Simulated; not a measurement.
input.yaml

```yaml
crystal:
  lattice:
    - [4.1149188932, 0.0, 0.0]
    - [-2.0574594466, 3.563624296, 0.0]
    - [0.0, 0.0, 2.4755869522]
  atoms:
    - { symbol: Ni, position: [0.0, 1.0, 1.0] }
    - { symbol: Ni, position: [0.3333333333, 0.6666666667, 0.5] }
    - { symbol: Ni, position: [0.6666666667, 0.3333333333, 0.5] }
hamiltonian:
  xc: blyp
  pseudopotentials:
    kind: paw
    paw:
      Ni: "pseudopotentials/Ni.paw"
basis:
  ecutwfc: 420
  fft_grid_basis: typed
kpoints:
  mp_grid: { grid: [10, 10, 14], shift: [0, 0, 0] }
magnetization:
  spin_polarized: false
scf:
  occupations: { method: fermi_dirac, width: 0.1 }
  lower_state_search: "off"
output:
  stress: true
  write_density: true
  write_potential: true
  elf: true
  volumetric_format: npy
```

Output

```
Engine: dft, x86_64-unknown-linux-gnu
Pseudopotentials: kind: paw
Pseudopotential: Ni, paw, valence charge 18, recommended cutoff 420 eV (normal) 
Functional definition: BLYP
  parameter beta = 0.0042
  parameter a = 0.04918
  parameter b = 0.132
  parameter c = 0.2533
  parameter d = 0.349
  exchange = b88_x(beta = beta)
  correlation = lyp_c(a = a, b = b, c = c, d = d)
Crystal: 3 atoms, lattice volume = 36.302 Å³
Basis set: ecut = 420 eV, 693 PW (Γ), exchange–correlation on 60×60×36 points (8 copies of the dense FFT grid, shifted against one another)
Bands: 33, of which v1, the nominal top of the filled ones, is band 27 counted from 1 (26 counted from 0)
Symmetry: 24 space group operations
Space group: P6/mmm (ITA 191), of the structure as read, at distance tolerance 3.3e-5 Å
k-points: 112 of 1400
Non-local potential: Ni, projectors of the file, l = 0: 3, l = 1: 2, l = 2: 3, l = 3: 1
PAW form: soft (Blöchl's): semilocal exchange-correlation on the pseudo side does not see the compensation charge
PAW frozen core: Ni, regenerated for the run's functional, and the local potential with it (the file was generated under x = pbe(κ = 0.804, μ = 0.2195149727645171), c = pbe(β = 0.06672455060314922))
PAW one-centre angular grid: Ni, 590 points (default); XC on 64 Gauss nodes
Initial density: superposition of atomic densities (neutral atoms: chi_scale 0, normalization atom), corrected by the library's trained network
Initial wavefunctions: pseudopotential atomic-orbital guess
Functional: x = b88, c = lyp
SCF iter   1: F=—  HF=-17544.542368 eV  |F-HF|=—  |Δ(HF+E_count)|=         —  Δρ=2.90e-2  dr2=2.12e-1  ethr=1.77e-3  ⟨swp⟩=4.8  Hψ=12028  notcnv=0  defer=24
SCF iter   2: F=—  HF=-17544.523214 eV  |F-HF|=—  |Δ(HF+E_count)|=   1.92e-2  Δρ=1.64e-2  dr2=7.84e-2  ethr=3.93e-4  ⟨swp⟩=2.0  Hψ=5043  notcnv=0  defer=27
SCF iter   3: F=—  HF=-17544.514573 eV  |F-HF|=—  |Δ(HF+E_count)|=   8.64e-3  Δρ=5.41e-3  dr2=3.22e-3  ethr=1.45e-4  ⟨swp⟩=1.1  Hψ=3681  notcnv=0  defer=27
SCF iter   4: F=—  HF=-17544.513755 eV  |F-HF|=—  |Δ(HF+E_count)|=   8.18e-4  Δρ=1.27e-3  dr2=2.36e-4  ethr=5.97e-6  ⟨swp⟩=2.1  Hψ=5635  notcnv=0  defer=27
SCF iter   5: F=—  HF=-17544.513771 eV  |F-HF|=—  |Δ(HF+E_count)|=   1.59e-5  Δρ=2.16e-4  dr2=4.53e-6  ethr=4.36e-7  ⟨swp⟩=1.8  Hψ=4568  notcnv=0  defer=27
SCF iter   6: F=—  HF=-17544.513798 eV  |F-HF|=—  |Δ(HF+E_count)|=   2.63e-5  Δρ=5.40e-5  dr2=6.03e-7  ethr=8.38e-9  ⟨swp⟩=2.0  Hψ=6331  notcnv=0  defer=27
SCF iter   7: F=-17544.513798 eV  HF=-17544.513798 eV  |F-HF|=1.41e-8  |Δ(HF+E_count)|=   2.71e-8  Δρ=1.25e-5  dr2=2.01e-8  ethr=1.85e-10  ⟨swp⟩=10.6  Hψ=28887  notcnv=0
SCF 1 converged in 7 iterations: F = -17544.513798 eV  dr2 = 2.01e-8
SCF converged after 7 iterations
Free energy (F): -17544.513798 eV
Harris-Foulkes:  -17544.513798 eV  (|F-HF|=1.41e-8)
Internal energy: -17544.238848 eV  (E = F + TS)
E sigma→0 (E₀):  -17544.376323 eV
Entropy (-TS):   -0.274949 eV (-91.650 meV/atom)
Fermi energy:    16.132440 eV
--- Per-component energies (eV) ---
  E_band       = -935.346515
  E_kinetic    = 846.658770
  E_local      = -10869.648441  (includes V_loc(G=0)·N_el)
  E_nonlocal   = 1899.761891
  E_hartree    = 4544.787641
  E_xc         = -247.212706
  E_vxc        = -317.953458  (∫ρ·V_xc dr)
  E_paw        = -4928.070182  (= ΣΔE_a)
  E_vpaw       = -1583.730185  (= ΣTr[D̂ρ^β])
  E_aug_tail   = 0.001479  (compensation charges beyond the density's cutoff)
  E_ewald      = -8790.528812
  E_core_change = 0.011512  (= ΣΔE_core)
  E_smearing   = -0.274949  (= −TS)
  E_closure    = -0.000000  (closes the sum)
  Σ components = -17544.513798   (vs F -17544.513798, Δ=0.00e0)
--- Stress (GPa, compression-positive) ---
       -5.898846       0.000000       0.000000
        0.000000      -5.898846       0.000000
        0.000000       0.000000      -5.657263
  P = ⅓ Tr σ = -5.8183 GPa (-58.183 kbar)
--- Band table (eV; the first three rows and the last of 112) ---
  k-point 0: bands = ["-86.5367", "-86.5046", "-86.3935", "-47.1046", "-47.1046", "-46.9852", "-46.9852", "-46.9283", "-46.8962", "-46.8894", "-46.8429", "-46.8429", "8.0431", "12.8018", "13.8039", "13.8039", "13.8296", "13.8296", "13.8658", "14.2745", "14.7797", "14.7797", "15.1990", "15.1990", "15.2682", "15.2682", "16.1693", "16.1693", "22.1259", "22.1259", "22.1534", "22.1534", "23.6696"]
  k-point 1: bands = ["-86.5360", "-86.5040", "-86.3929", "-47.1040", "-47.1040", "-46.9842", "-46.9842", "-46.9342", "-46.9021", "-46.8958", "-46.8428", "-46.8428", "8.1766", "12.8747", "13.7619", "13.7619", "13.7918", "13.7918", "13.9795", "14.3475", "14.7219", "14.7219", "15.2543", "15.2543", "15.2740", "15.2740", "16.1411", "16.1411", "22.2759", "22.2759", "22.2785", "22.2785", "23.7234"]
  k-point 2: bands = ["-86.5343", "-86.5023", "-86.3913", "-47.1023", "-47.1023", "-46.9815", "-46.9815", "-46.9507", "-46.9187", "-46.9139", "-46.8426", "-46.8426", "8.5707", "13.0736", "13.6364", "13.6364", "13.6881", "13.6881", "14.3063", "14.5639", "14.6379", "14.6379", "15.2066", "15.2066", "15.4177", "15.4177", "16.0762", "16.0762", "22.6414", "22.6414", "22.7104", "22.7104", "23.8903"]
  k-point 111: bands = ["-86.5102", "-86.5062", "-86.3817", "-47.1165", "-47.0382", "-47.0359", "-47.0308", "-47.0224", "-47.0054", "-46.9518", "-46.8393", "-46.8381", "12.4471", "13.0367", "13.4054", "13.5198", "13.5302", "13.6696", "14.2681", "14.6038", "14.8264", "14.9589", "15.2641", "16.1087", "16.1105", "16.2230", "16.3776", "17.9890", "19.3259", "20.4422", "21.6991", "21.9790", "22.9531"]
```

The BLYP equation of state behind this (3 atoms in its input) took 3.1 s on 2 threads (processor not recorded). The program was a development build.
